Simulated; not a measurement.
## Energy ranking of La₂NbF₃ structures

Method: DFT PBE, scalar-relativistic, plane waves, PAW. Settings: cutoff 420 eV, Γ-centred meshes spaced at most about 0.3 Å⁻¹, and about 0.25 Å⁻¹ or finer for metals (2π included), Gaussian smearing. Spin is collinear in cells that carry moments; the others ran without spin or lost their moments.

The zero of energy is the elements' standard structures at the same level (F₂ as a molecule); no fitted shifts are applied.

These are static total energies at zero pressure. Only the structures computed here compete, so a lower one can exist. For metals, differences of a few meV/atom aren't resolved. A magnetic state wasn't ruled out in cells without spin, among them P-6m2, P4/mmm at 19.1 Å³/atom. The magnetic state reached may not be the lowest.

Invented guesses were relaxed alike, and ends that match in structure, energy and magnetic state were merged. ΔE counts from the first row. Coordination counts F atoms around La and Nb (those within 1.25 times the shortest such distance or 1.15 times the sum of covalent radii, 1.27 where that leaves under three; a plus sign parts nearer from farther groups; the shortest distance is added where it exceeds 1.18 times the sum of covalent radii). The ends were matched against large subsets of the Crystallography Open Database and the Materials Project, so a missing match doesn't prove that a structure is unreported.

| # | reached from | type and space group | atoms | Å³/atom | coordination | ΔE (meV/atom) | gap on mesh (eV) | moments | in databases |
| --- | --- | --- | --- | --- | --- | --- | --- | --- | --- |
| 1 | YB2Ru3 type (P6/mmm) | P6/mmm (No. 191) | 6 | 20.0 | La 6, Nb 12 from 3.6 Å | 0 | 0.00 | parallel, 2.5 μB | no match |
| 2 | random cell | I4/mmm (No. 139) | 6 | 26.1 | La 2+2, Nb 8+4 from 3.7 Å | 66 | 0.00 | parallel, 1.8 μB | no match |
| 3 | Eu2CuSi3 type (P-6m2) | P-6m2 (No. 187) | 6 | 18.2 | La 6+3, Nb 3 | 230 | 0.00 | none | no match |
| 4 | random cell | P6/mmm (No. 191) | 6 | 33.0 | La 3, Nb 6 from 3.9 Å | 302 | 0.00 | parallel, 3.3 μB | no match |
| 5 | random cell | P4/mmm (No. 123) | 6 | 19.4 | La 2+4, Nb 2 | 308 | 0.00 | parallel, 1.0 μB | no match |
| 6 | random cell | P4/mmm (No. 123) | 6 | 19.1 | La 2+4, Nb 2 | 334 | 0.00 | none | no match |

The lowest: Space group P6/mmm (No. 191), hexagonal, a = 5.972 Å, c = 3.877 Å. La has 6 F at 2.59 Å, 3 Nb at 3.45 Å and 3 La at 3.45 Å; Nb has 6 La at 3.45 Å, 12 F at 3.56 Å and 2 Nb at 3.88 Å; around F lie 4 La at 2.59 Å, 4 F at 2.99 Å and 4 Nb at 3.56 Å. Its energy over the elements is −1.85 eV/atom. Whether it is stable depends on the other phases of the system, which aren't compared here. An observed structure of this formula, if there is one, may be missing.

```xyz
6
Lattice="5.9725 0.0000 0.0000 -2.9862 5.1723 0.0000 0.0000 0.0000 3.8769" Properties=species:S:1:pos:R:3 pbc="T T T"
La    0.0000    3.4482    0.0000
La    2.9862    1.7241    0.0000
Nb    0.0000    0.0000    0.0000
F     2.9862    0.0000    1.9385
F    -1.4931    2.5861    1.9385
F     1.4931    2.5861    1.9385
```

The second: Space group I4/mmm (No. 139), tetragonal, a = 5.772 Å, c = 9.384 Å. Around La lie 2 F at 2.35 Å, 2 F at 2.89 Å and 2 Nb at 2.89 Å; around Nb lie 4 La at 2.89 Å; F on a site of symmetry -4m2 is surrounded by 2 La at 2.35 Å; F on a site of symmetry 4/mmm has 4 La at 2.89 Å. Counting F atoms around La and Nb, the first has La 6, Nb 12 from 3.6 Å and the second has La 2+2, Nb 8+4 from 3.7 Å. Cells relaxed within their symmetry can be saddle points.

```cif
data_structure
_symmetry_space_group_name_H-M 'I4/mmm'
_symmetry_Int_Tables_number 139
_cell_length_a 5.7725
_cell_length_b 5.7725
_cell_length_c 9.3841
_cell_angle_alpha 90.000
_cell_angle_beta 90.000
_cell_angle_gamma 90.000
_cell_volume 312.69
loop_
_atom_site_label
_atom_site_type_symbol
_atom_site_symmetry_multiplicity
_atom_site_Wyckoff_symbol
_atom_site_fract_x
_atom_site_fract_y
_atom_site_fract_z
_atom_site_occupancy
La1 La 4 c 0.00000 0.50000 0.00000 1
Nb1 Nb 2 b 0.50000 0.50000 0.00000 1
F1 F 4 d 0.00000 0.50000 0.25000 1
F2 F 2 a 0.00000 0.00000 0.00000 1
```

Some candidate types were left out of the draw beforehand, so a known form may be missing.
